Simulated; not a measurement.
Structure: a 6-atom cell of SiGeO₄ built on tetragonal HfO2 (relaxed group P-4m2) (it has left that coordination), at its r2SCAN minimum. The symmetry is P-4m2 (No. 115, tetragonal); conventional cell a = 2.912 Å, c = 8.039 Å, 11.36 Å³ an atom. Ge has 4 O at 1.75 Å; Si has 4 O at 1.66 Å; O has 2 Ge at 1.75 Å; O has 2 Si at 1.66 Å.

```yaml
crystal:
  lattice:
    - [2.91220, 0.00000, 0.00000]
    - [0.00000, 2.91220, 0.00000]
    - [0.00000, 0.00000, 8.03925]
  atoms:
    - { symbol: Ge, position: [0.50000, 0.50000, 0.50000] }
    - { symbol: Si, position: [0.00000, 0.00000, 0.00000] }
    - { symbol: O, position: [0.50000, 0.00000, 0.62176] }
    - { symbol: O, position: [0.00000, 0.50000, 0.90190] }
    - { symbol: O, position: [0.00000, 0.50000, 0.37824] }
    - { symbol: O, position: [0.50000, 0.00000, 0.09810] }
```

The questions ask for values computed with a plane-wave code on this geometry. These are computed values for a non-magnetic cell that may be hypothetical; none is a measurement.

Given (8×8×4 mesh): With r2SCAN the valence top lies at M–Γ (0.45 of the way from M) and the conduction bottom at Γ, 3.77 eV higher; the smallest vertical gap, at Γ, is 4.16 eV.

**Question.** What does PBE+SOC give for the gap (8×8×4 mesh)?

**Answer.** With PBE+SOC the valence top lies at M–Γ (0.45 of the way from M) and the conduction bottom at Γ, 3.16 eV higher; the smallest vertical gap, at Γ, is 3.54 eV. The gap differs by -0.61 eV from r2SCAN's.

**Question.** How does the gap change from r2SCAN to HSE06 (6×6×2)?

**Answer.** The HSE06 gap is indirect, 5.01 eV (M–Γ (0.45 of the way from M) to Γ), below the direct gap of 5.41 eV at Γ. The gap differs by +1.24 eV from r2SCAN's.

**Question.** How does the gap change from r2SCAN to PBE0 (6×6×2)?

**Answer.** PBE0 gives an indirect gap of 5.76 eV, from M–Γ (0.45 of the way from M) to Γ; the least direct gap is 6.16 eV at Γ. The gap differs by +1.99 eV from r2SCAN's.

**Question.** Roughly how does the cost of the HSE06 run (6×6×2) compare with r2SCAN's (8×8×4)?

**Answer.** About 7 times as much (2.5 core-minutes against 23 core-seconds, on 4 threads of Arm Neoverse V1, on a shared host).

**Question.** What are ε∞ and the Born charges with r2SCAN?

**Answer.** The electronic dielectric tensor ε∞ is 3.13 along x and y, 2.61 along z. Born charges, averaged over directions: Ge +3.18, Si +3.35, O -1.68 to -1.59 e.

Only the levels marked +SOC include spin-orbit coupling.

Where an edge lies off the special points, it is a point of the mesh or the k point where a search put PBE's edge or least direct gap, reused for the other functionals, whose own edges may lie a little apart.

The meshes of the hybrids are coarse, so their gaps aren't converged to the digits shown.

PBE's own run along the path (3.18 eV) came before the search for the edges and missed one, so it isn't listed.
